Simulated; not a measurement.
# LiBH4 (Aea2) at 2 levels of theory

One geometry, relaxed with PBE; plane waves with PAW potentials, scalar-relativistic. No spin polarisation. Gaps are the least over mesh and band path; pressure is positive in compression.

```cif
data_structure
_symmetry_space_group_name_H-M 'P 1'
_symmetry_Int_Tables_number 1
_cell_length_a 9.2912
_cell_length_b 4.7429
_cell_length_c 4.7429
_cell_angle_alpha 92.159
_cell_angle_beta 90.000
_cell_angle_gamma 90.000
_cell_volume 208.86
loop_
_atom_site_label
_atom_site_type_symbol
_atom_site_fract_x
_atom_site_fract_y
_atom_site_fract_z
_atom_site_occupancy
Li1 Li 0.38278 0.28626 0.91575 1
Li2 Li 0.88278 0.41575 0.78626 1
Li3 Li 0.11722 0.78626 0.41575 1
Li4 Li 0.61722 0.91575 0.28626 1
B1 B 0.38164 0.72639 0.13477 1
B2 B 0.88164 0.63477 0.22639 1
B3 B 0.11836 0.22639 0.63477 1
B4 B 0.61836 0.13477 0.72639 1
H1 H 0.38418 0.97565 0.21170 1
H2 H 0.37086 0.70044 0.87833 1
H3 H 0.21812 0.10447 0.74720 1
H4 H 0.50885 0.21168 0.60574 1
H5 H 0.87086 0.37833 0.20044 1
H6 H 0.88418 0.71170 0.47565 1
H7 H 0.00885 0.10574 0.71168 1
H8 H 0.71812 0.24720 0.60447 1
H9 H 0.28188 0.60447 0.24720 1
H10 H 0.49115 0.60574 0.21168 1
H11 H 0.99115 0.71168 0.10574 1
H12 H 0.11582 0.47565 0.71170 1
H13 H 0.12914 0.20044 0.37833 1
H14 H 0.78188 0.74720 0.10447 1
H15 H 0.62914 0.87833 0.70044 1
H16 H 0.61582 0.21170 0.97565 1
```

```csv
level,cutoff (eV),k mesh,gap (eV),pressure (GPa)
PBE,420,4×6×6,6.25,0.0
```

Q: What comes out on the same cell with r2SCAN?

A:
```
 level  cutoff (eV)  k mesh  gap (eV)  pressure (GPa)
r2SCAN          500   4×6×6      6.79            -1.0
```

The structure comes from a generated guess; another structure or a mixture of phases may lie lower.

Wall-clock times with 24 atoms in the input, where recorded: PBE single point, 5.2 min; PBE cell relaxation, 5.6 min; r2SCAN single point, 8.7 min. They ran on one thread of Arm Neoverse V2. Launch command: `dft run input.yaml --threads 1 --pin off --max-ram 2560MiB --backend cpu --events-out ev --progress --plain --runs-dir out`. This isn't a like-for-like benchmark. The hosts were shared, so the times are rough. The program was a development build.
